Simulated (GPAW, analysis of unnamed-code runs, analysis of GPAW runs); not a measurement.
# Bond-centred H in GaP: charge-transition level against experiment (GPAW), part 3 of 4

Subject: bond-centred H in GaP. Wanted: its charge-transition level, in one set-up (PBE, plane waves 150 eV, 32-site cell, PBE lattice, k: the single point 1/4 1/4 1/4 then 2x2x2 shifted, dielectric constants 9.1 and 11.1 (handbook)). The model is a cell of 32 host atoms with 1 H put in. The level is the Fermi energy at which two charge states have equal formation energy, after a correction for the images of the charge.

GPAW 26.7.0; PBE, plane waves 150 eV, 32-site cell, PBE lattice, k: the single point 1/4 1/4 1/4 then 2x2x2 shifted, dielectric constants 9.1 and 11.1 (handbook).

So far: Set-up; Relaxation, charge +1; Single point, charge +1.

### 4. Relaxation, charge 0

Level of this step: GPAW plane-wave PAW DFT, PBE; relaxation of all atoms of a defect supercell (GPAW).

Input file run.py:

```python
import numpy as np
from ase.io import read, write
from ase.parallel import parprint, world
from gpaw import GPAW, PW
from ase.optimize import BFGS

atoms = read('POSCAR')
magmoms = np.zeros(len(atoms))
magmoms[[32, 27, 6, 15]] = 1 / 4
atoms.set_initial_magnetic_moments(magmoms)
calc = GPAW(mode=PW(150),
            xc='PBE',
            kpts=[[0.25, 0.25, 0.25]],
            occupations={'name': 'fermi-dirac', 'width': 0.01, 'fixmagmom': True},
            nbands=73,
            convergence={'density': 1e-05, 'forces': 0.001},
            maxiter=150,
            symmetry='off',
            txt='gpaw.txt')
atoms.calc = calc
opt = BFGS(atoms, trajectory='relax.traj', logfile='-')
done = opt.run(fmax=0.02, steps=80)
parprint('Converged:', done)
energy = atoms.get_potential_energy()
forces = atoms.get_forces()
parprint(f'Energy: {energy:.6f} eV, largest force {np.linalg.norm(forces, axis=1).max():.4f} eV/A')
calc.write('gs.gpw')
write('final.xyz', atoms)
parprint('Moments:', atoms.get_magnetic_moments().round(3))
for s in range(calc.get_number_of_spins()):
    parprint('Levels (eV), spin', s, calc.get_eigenvalues(kpt=0, spin=s)[-16:].round(3))
```

Input file POSCAR:

```
Ga P  H 
 1.0000000000000000
    -5.5418032718547412    5.5418032718547403   -5.5418032718547448
     5.5418032718547394    5.5418032718547403    5.5418032718547448
     5.5418032718547412   -5.5418032718547412   -5.5418032718547439
 Ga  P   H  
  16  16   1
Direct
  0.0023158761442015  0.0008980440919213  0.0002311247464448
  0.0024269575606768  0.2513931346741727  0.7506520521033635
[... 4 atom lines left out ...]
  0.2059058964384241  0.4540678015330054  0.2039759033818932
[... 1 atom line left out ...]
  0.4985692099441665 -0.0015776593348977  0.4974754065752102
[... 1 atom line left out ...]
  0.5007848317621016  0.4982974035581620 -0.0004774592550934
  0.4998395002012752  0.7514868894391025  0.7489788292616827
[... 3 atom lines left out ...]
  0.7500166153017320  0.7494516199097665  0.4978063583482535
[... 2 atom lines left out ...]
 -0.0020842975906672  0.4982687013181862  0.2477166445124632
[... 2 atom lines left out ...]
  0.2495217012674154  0.2512588312373208  0.2517415060830753
  0.2518144341196839  0.5011368577005799  0.0024328365533608
[... 4 atom lines left out ...]
  0.5427804183657615  0.7940242842858860  0.5453175249764703
[... 2 atom lines left out ...]
  0.7493269075212394  0.5013831572133457  0.5014243951911824
  0.7511487242516928  0.7521388862113563  0.2522298847981312
  0.3911249052338699  0.6217723475113562  0.3578505782322342
```

Launch:

```console
$ OMP_NUM_THREADS=1 mpirun -n 4 gpaw python run.py > stdout
```

The log of the run:

```text
__  _  _
 | _ |_)|_||  |
 |__||  | ||/\| - 26.7.0

Input parameters:
  mode=PW(ecut=150.0),
  convergence={'density': 1e-05, 'forces': 0.001},
  kpts=KPoints(kpts=array([[0.25, 0.25, 0.25]])),
  maxiter=150,
  nbands=73,
  occupations=Occupations(name='fermi-dirac', width=0.01, fixmagmom=True),
  symmetry=Symmetry(point_group=False, time_reversal=False),
  xc=XC(name='PBE')

Diagonalizing LCAO Hamiltonian
Converting LCAO to pw mode

                                P
                              Ga

                                   Ga
                          P
                       Ga
                           Ga  P
                   P          H
                Ga  Ga        Ga Ga
                        P             P
                     Ga            Ga
            P             P  P
                           Ga  P
               GaP          Ga  Ga
                      P
                    Ga
                        P   P
                         Ga

Atoms  # Å, Bohr magnetons
|    | symbol |         x |         y |         z |    initial magnetic moments |
|----|--------|-----------|-----------|-----------|-----------------------------|
|  0 |     Ga | -0.006576 |  0.016530 | -0.009138 | ( 0.0000,  0.0000,  0.0000) |
|  1 |     Ga |  5.539688 | -2.753345 | -2.780244 | ( 0.0000,  0.0000,  0.0000) |
|  2 |     Ga |  5.550651 | -0.014524 |  0.010524 | ( 0.0000,  0.0000,  0.0000) |
|  3 |     Ga |  5.527924 |  2.768834 |  2.785152 | ( 0.0000,  0.0000,  0.0000) |
|  4 |     Ga |  2.760222 | -2.766133 | -5.558027 | ( 0.0000,  0.0000,  0.0000) |
|  5 |     Ga |  2.757357 |  0.010077 | -2.781625 | ( 0.0000,  0.0000,  0.0000) |
|  6 |     Ga |  2.505659 |  2.527050 |  0.244870 | ( 0.0000,  0.0000,  0.2500) |
|  7 |     Ga |  2.770718 |  5.528360 |  2.756095 | ( 0.0000,  0.0000,  0.0000) |
|  8 |     Ga | -0.014805 | -0.002681 | -5.528626 | ( 0.0000,  0.0000,  0.0000) |
|  9 |     Ga |  0.013517 |  2.757633 | -2.777324 | ( 0.0000,  0.0000,  0.0000) |
| 10 |     Ga | -0.016431 |  5.539363 | -0.011139 | ( 0.0000,  0.0000,  0.0000) |
| 11 |     Ga |  5.545274 |  2.783911 | -2.756113 | ( 0.0000,  0.0000,  0.0000) |
| 12 |     Ga | -2.786884 |  2.768457 | -5.553576 | ( 0.0000,  0.0000,  0.0000) |
| 13 |     Ga | -2.756601 |  5.555089 | -2.775259 | ( 0.0000,  0.0000,  0.0000) |
| 14 |     Ga |  2.785521 |  2.780666 | -5.532267 | ( 0.0000,  0.0000,  0.0000) |
| 15 |     Ga |  2.755614 |  5.551013 | -2.761876 | ( 0.0000,  0.0000,  0.2500) |
| 16 |      P |  4.169222 | -4.156677 | -4.171658 | ( 0.0000,  0.0000,  0.0000) |
| 17 |      P |  4.151429 | -1.397788 | -1.400402 | ( 0.0000,  0.0000,  0.0000) |
| 18 |      P |  4.145655 |  1.376959 |  1.400061 | ( 0.0000,  0.0000,  0.0000) |
| 19 |      P |  4.170609 |  4.161405 |  4.169437 | ( 0.0000,  0.0000,  0.0000) |
| 20 |      P |  1.394480 | -1.399502 | -4.145351 | ( 0.0000,  0.0000,  0.0000) |
| 21 |      P |  1.404729 |  1.380125 | -1.385475 | ( 0.0000,  0.0000,  0.0000) |
| 22 |      P |  1.395178 |  4.159226 |  1.368214 | ( 0.0000,  0.0000,  0.0000) |
| 23 |      P |  6.923299 |  1.367836 | -1.394059 | ( 0.0000,  0.0000,  0.0000) |
| 24 |      P | -1.375963 |  1.402928 | -4.154226 | ( 0.0000,  0.0000,  0.0000) |
| 25 |      P | -1.379400 |  4.158187 | -1.404425 | ( 0.0000,  0.0000,  0.0000) |
| 26 |      P |  4.162182 |  1.399465 | -4.143329 | ( 0.0000,  0.0000,  0.0000) |
| 27 |      P |  4.414387 |  4.386266 | -1.629698 | ( 0.0000,  0.0000,  0.2500) |
| 28 |      P | -4.146222 |  4.139120 | -4.156994 | ( 0.0000,  0.0000,  0.0000) |
| 29 |      P |  1.381953 |  1.389716 | -6.908030 | ( 0.0000,  0.0000,  0.0000) |
| 30 |      P |  1.404740 |  4.152394 | -4.152851 | ( 0.0000,  0.0000,  0.0000) |
| 31 |      P |  1.403296 |  6.933116 | -1.392321 | ( 0.0000,  0.0000,  0.0000) |
| 32 |      H |  3.261340 |  3.630140 | -0.704935 | ( 0.0000,  0.0000,  0.2500) |

Unit cell  # Å
| periodic |         x |         y |         z |  lengths |     angles |
|----------|-----------|-----------|-----------|----------|------------|
|      yes | -5.541803 |  5.541803 | -5.541803 | 9.598685 | 109.471221 |
|      yes |  5.541803 |  5.541803 |  5.541803 | 9.598685 | 109.471221 |
|      yes |  5.541803 | -5.541803 | -5.541803 | 9.598685 | 109.471221 |

Number of symmetries: 1
Symmetry operations  # r_c * U_cc + t_c -> r_c
|   | kind |            matrix            |
|---|------|------------------------------|
| 0 |  E   |  1, 0, 0,  0, 1, 0,  0, 0, 1 |

BZ-sampling:
  Number of BZ points: 1
  Number of IBZ points: 1

K-points  # in reciprocal-cell coordinates
|   |                                coordinates |     weight |
|---|--------------------------------------------|------------|
| 0 | (  0.25000000,   0.25000000,   0.25000000) | 1.00000000 |

Plane wave coefficients: 2808
Cutoff: 150.0 eV

Spin-components: 2 (collinear spins)
Bands:           73
Projectors:      163
Spin-degeneracy: 1
Datatype:        complex128

Density:
  Valence electrons: 129.0
  Components: 2
  Grid points: [28 28 28]
  Charge: 0.0  # |e|

Potential:
  Grid points: [28 28 28]

species:
  Ga:
    name:    Gallium
    Z:       31.0
    valence: 3
    core:    28
    charge:  0.0  # [|e|]
    compensation charges:
      type: gauss
      rc: 0.37  # [Å]
      lmax: 2
    cutoffs:
      filter: 2.06  # [Å]
      core: 4.17  # [Å]
    projectors
    | kind |    occ | energy [eV] | rcut [Å] |
    |------|--------|-------------|----------|
    |   4s |  2.000 |      -8.945 |    1.164 |
    |   4p |  1.000 |      -2.580 |    1.164 |
    |    s |        |      18.266 |    1.164 |
    |    p |        |      24.631 |    1.164 |
    |    d |        |       0.000 |    1.164 |

    Using partial waves for Ga as LCAO basis

  P:
    name:    Phosphorus
    Z:       15.0
    valence: 5
    core:    10
    charge:  0.0  # [|e|]
    compensation charges:
      type: gauss
      rc: 0.30  # [Å]
      lmax: 2
    cutoffs:
      filter: 1.69  # [Å]
      core: 1.81  # [Å]
    projectors
    | kind |    occ | energy [eV] | rcut [Å] |
    |------|--------|-------------|----------|
    |   3s |  2.000 |     -13.968 |    0.953 |
    |   3p |  3.000 |      -5.506 |    0.953 |
    |    s |        |      13.244 |    0.953 |
    |    p |        |      21.705 |    0.953 |
    |    d |        |       0.000 |    0.953 |

    Using partial waves for P as LCAO basis

  H:
    name:    Hydrogen
    Z:       1.0
    valence: 1
    core:    0
    charge:  0.0  # [|e|]
    compensation charges:
      type: gauss
      rc: 0.15  # [Å]
      lmax: 2
    cutoffs:
      filter: 0.85  # [Å]
[...]
- Maximum integral of absolute [eigenst]ate change: 4e-08 eV^2 / valence electron
maximum number of iterations: 150

SCF iterations
|iter     | |      energy | eigst |  dens |force |  magmom |
|---------|-|-------------|-------|-------|------|---------|
|iter:   1| | -143.181372c| -5.47 |       |      |  +0.9998|
|iter:   2| | -143.181357c| -7.05 | -3.65 |      |  +0.9999|
|iter:   3| | -143.181325c| -6.17 | -3.71 |      |  +0.9999|
|iter:   4| | -143.181325c| -7.47c| -4.12 |      |  +0.9999|
|iter:   5| | -143.181325c| -7.60c| -4.35 |      |  +1.0000|
|iter:   6| | -143.181325c| -7.97c| -4.76 |      |  +1.0000|
|iter:   7| | -143.181325c| -8.46c| -5.16c|-2.07 |  +1.0000|
|iter:   8| | -143.181325c| -8.81c| -5.48c|-3.55c|  +1.0000|

Converged in 8 steps
Energy contributions relative to reference atoms: (reference = -995013.853165)

Energy contributions:
  Kinetic:         346.885575
  Coulomb:        -305.576078
  Zero:              1.320712
  External:          0.000000
  Xc:             -185.811534
  Entropy:          -0.000000
  Spinorbit:         0.000000
  ----------------------------
  Free energy:    -143.181325
  Extrapolated:   -143.181325

dipole moment: (0.407038, 2.230479, -164.917354)  # |e|*Ang

Total magnetic moment: (0.000000, 0.000000, 1.000000)

Local magnetic moments
|        x |        y |        z |
|----------|----------|----------|
[...]
Fermi levels: 6.075, 5.050
Eigenvalues  # (at kpt = [0.250, 0.250, 0.250])
| band index |      eig [eV] | occ [0-1] |      eig [eV] | occ [0-1] |
|------------|---------------|-----------|---------------|-----------|
[...]
|        ... |               |           |               |           |
[...]
Gap: 0.370 eV
Transition (v -> c):
  (s=1, k=0, n=64, [0.25, 0.25, 0.25]) -> (s=0, k=0, n=65, [0.25, 0.25, 0.25])
No difference between direct/indirect transitions

Forces  # eV/Ang
|        x |        y |        z |
|----------|----------|----------|
[...]
P
                              Ga

                                   Ga
                         P
                       Ga      P
                           PGa
                   P           H
                Ga  Ga        Ga Ga
                        P             P
                     Ga            Ga
            P             P  P
                           Ga  P
               GaP          Ga  Ga
                      P
                    Ga
                        P  P
                         Ga

Atoms  # Å, Bohr magnetons
|    | symbol |         x |         y |         z |    initial magnetic moments |
|----|--------|-----------|-----------|-----------|-----------------------------|
[...]
|  8 |     Ga |  0.071260 |  0.078420 | -5.514615 | ( 0.0000,  0.0000,  0.0004) |
|  9 |     Ga | -0.024008 |  2.760909 | -2.753422 | ( 0.0000,  0.0000,  0.0003) |
| 10 |     Ga | -0.025056 |  5.527267 |  0.012410 | ( 0.0000,  0.0000,  0.0003) |
| 11 |     Ga |  5.609998 |  2.746386 | -2.843512 | ( 0.0000,  0.0000,  0.0004) |
| 12 |     Ga | -2.768759 |  2.764635 | -5.548209 | ( 0.0000,  0.0000,  0.0077) |
| 13 |     Ga | -2.784439 |  5.514302 | -2.740924 | ( 0.0000,  0.0000,  0.0129) |
| 14 |     Ga |  2.775474 |  2.781918 | -5.533168 | ( 0.0000,  0.0000,  0.0075) |
| 15 |     Ga |  2.739167 |  5.625180 | -2.851490 | ( 0.0000,  0.0000,  0.0004) |
[...]
| 24 |      P | -1.404720 |  1.374115 | -4.146869 | ( 0.0000,  0.0000,  0.0009) |
| 25 |      P | -1.398552 |  4.147245 | -1.373838 | ( 0.0000,  0.0000,  0.0077) |
| 26 |      P |  4.136407 |  1.378692 | -4.142120 | ( 0.0000,  0.0000,  0.0009) |
| 27 |      P |  4.485506 |  4.497907 | -1.722379 | ( 0.0000,  0.0000,  0.1309) |
| 28 |      P | -4.127677 |  4.156551 | -4.189116 | ( 0.0000,  0.0000,  0.0037) |
| 29 |      P |  1.415845 |  1.423263 | -6.925331 | ( 0.0000,  0.0000,  0.0036) |
| 30 |      P |  1.372835 |  4.144543 | -4.143708 | ( 0.0000,  0.0000,  0.0009) |
| 31 |      P |  1.372428 |  6.917066 | -1.371345 | ( 0.0000,  0.0000,  0.0009) |
| 32 |      H |  3.554385 |  3.599445 | -0.810739 | ( 0.0000,  0.0000,  0.0056) |

Unit cell  # Å
| periodic |         x |         y |         z |  lengths |     angles |
|----------|-----------|-----------|-----------|----------|------------|
|      yes | -5.541803 |  5.541803 | -5.541803 | 9.598685 | 109.471221 |
|      yes |  5.541803 |  5.541803 |  5.541803 | 9.598685 | 109.471221 |
|      yes |  5.541803 | -5.541803 | -5.541803 | 9.598685 | 109.471221 |

convergence criteria:
- Maximum integral of absolute [dens]ity change: 1e-05 electrons / valence electron
- Maximum change in the atomic [forces] across last 2 cycles: 0.001 eV/Ang OR
Maximum error relative to the maximum force is below inf
- Maximum [total energy] change in last 3 cyles: 0.0005 eV / valence electron
- Maximum integral of absolute [eigenst]ate change: 4e-08 eV^2 / valence electron
maximum number of iterations: 150

SCF iterations
|iter     | |      energy | eigst |  dens |force |  magmom |
|---------|-|-------------|-------|-------|------|---------|
|iter:   1| | -143.181492c| -5.35 |       |      |  +0.9996|
|iter:   2| | -143.181475c| -6.90 | -3.61 |      |  +0.9996|
|iter:   3| | -143.181437c| -6.10 | -3.67 |      |  +0.9997|
|iter:   4| | -143.181436c| -7.34 | -4.06 |      |  +0.9998|
|iter:   5| | -143.181436c| -7.52c| -4.29 |      |  +0.9999|
|iter:   6| | -143.181436c| -7.84c| -4.67 |      |  +1.0000|
|iter:   7| | -143.181436c| -8.30c| -5.12c|-1.96 |  +1.0000|
|iter:   8| | -143.181436c| -8.61c| -5.42c|-3.56c|  +1.0000|

Converged in 8 steps
Energy contributions relative to reference atoms: (reference = -995013.853165)

Energy contributions:
  Kinetic:         346.911317
  Coulomb:        -305.596250
  Zero:              1.320582
  External:          0.000000
  Xc:             -185.817085
  Entropy:          -0.000000
  Spinorbit:         0.000000
  ----------------------------
  Free energy:    -143.181436
  Extrapolated:   -143.181436

dipole moment: (0.402760, 2.241796, -164.868729)  # |e|*Ang

Total magnetic moment: (0.000000, 0.000000, 1.000000)

Local magnetic moments
|        x |        y |        z |
|----------|----------|----------|
[...]
Fermi levels: 6.075, 5.050
Eigenvalues  # (at kpt = [0.250, 0.250, 0.250])
| band index |      eig [eV] | occ [0-1] |      eig [eV] | occ [0-1] |
|------------|---------------|-----------|---------------|-----------|
[...]
|        ... |               |           |               |           |
[...]
|         65 |         6.433 |     0.000 |         6.481 |     0.000 |
|         66 |         6.502 |     0.000 |         6.514 |     0.000 |
|         67 |         6.503 |     0.000 |         6.515 |     0.000 |
|         68 |         6.561 |     0.000 |         6.614 |     0.000 |
|         69 |         6.837 |     0.000 |         6.873 |     0.000 |
|         70 |         6.887 |     0.000 |         6.904 |     0.000 |
|         71 |         6.888 |     0.000 |         6.904 |     0.000 |
|         72 |         6.922 |     0.000 |         6.932 |     0.000 |

Gap: 0.368 eV
Transition (v -> c):
  (s=1, k=0, n=64, [0.25, 0.25, 0.25]) -> (s=0, k=0, n=65, [0.25, 0.25, 0.25])
No difference between direct/indirect transitions

Forces  # eV/Ang
|        x |        y |        z |
|----------|----------|----------|
[...]
|  0.00090 | -0.00532 |  0.00492 |  # P   25
| -0.00360 |  0.00159 |  0.00102 |  # P   26
| -0.01299 | -0.00431 |  0.00861 |  # P   27
|  0.00180 |  0.00002 | -0.00336 |  # P   28
|  0.00652 |  0.00326 |  0.00069 |  # P   29
| -0.00436 |  0.00193 |  0.00340 |  # P   30
| -0.00633 | -0.00201 |  0.00323 |  # P   31
|  0.01205 | -0.00830 |  0.00025 |  # H   32

# Writing to gs.gpw (mode='')
```

The run converged, but on settings that a careful run would not use, so its numbers are not the defect's.

(Continued in part 4 of 4.)

[Logs are printed without paths, hosts, clocks, repeated set-up lines and the standing remarks that a program may print on its own settings, such as how far it seeks lower states.]

[Hosts, paths, dates, database ids (printed as entryN), source tags and the programs' standing remarks are cut or masked in the printed files.]

[For some hosts the program warned that the k-mesh of the response run may be too coarse for force constants and the static dielectric constant; such warnings are not shown here.]
